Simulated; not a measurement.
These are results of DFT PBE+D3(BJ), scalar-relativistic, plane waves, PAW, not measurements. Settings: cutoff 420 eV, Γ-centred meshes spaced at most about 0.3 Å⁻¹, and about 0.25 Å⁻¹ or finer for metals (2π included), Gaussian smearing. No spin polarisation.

Each guess is relaxed in cell and atoms at zero pressure, on a coarse mesh first where it starts far from rest and then on a converged one. The steps can't lower the symmetry of the start, but it can rise. Energies are static (0 K, no zero-point motion).

Two unrelaxed guesses for BC:

Guess 1.

```
CELL_PARAMETERS angstrom
2.73783 0.00000 0.00000
-1.36891 2.37103 0.00000
0.00000 0.00000 7.14000
ATOMIC_POSITIONS crystal
B 0.33333 0.66667 0.75000
B 0.66667 0.33333 0.25000
C 0.66667 0.33333 0.75000
C 0.33333 0.66667 0.25000
```

Guess 2.

```
CELL_PARAMETERS angstrom
2.73783 0.00000 0.00000
-1.36891 2.37103 0.00000
0.00000 0.00000 7.14000
ATOMIC_POSITIONS crystal
B 0.00000 0.00000 0.75000
B 0.00000 0.00000 0.25000
C 0.33333 0.66667 0.75000
C 0.66667 0.33333 0.25000
```

Question: Which guess leads to the lower structure, and by how much?

Answer: Guess 1 ends lower, by 146 meV/atom. Guess 1: P6_3/mmc at 11.6 Å³/atom → P6_3/mmc at 7.5 Å³/atom; Guess 2: P6_3/mmc at 11.6 Å³/atom → P6_3/mmc at 7.8 Å³/atom. Counting C atoms around B (those within 1.25 times the shortest such distance or 1.15 times the sum of covalent radii, 1.27 where that leaves under three), the end of guess 1 and the end of guess 2 both have B 3. End of guess 1. Conventional cell: a = 2.722 Å, c = 4.647 Å. B has 3 C at 1.57 Å; C is surrounded by 3 B at 1.57 Å. End of guess 2. Conventional cell: a = 2.707 Å, c = 4.915 Å. B is surrounded by 3 C at 1.56 Å; C has 3 B at 1.56 Å.

Cells without such a test can be saddle points. Shaken at random and relaxed again, the end of guess 2 falls into a cell with space group C2/m (No. 12), 291 meV/atom lower and the lowest form computed, so it is a saddle point or a shallow minimum. Even the lowest of the cells shown lies +0.45 eV/atom against the elements. Some types were kept out of the candidates beforehand, so the set may lack a known form.
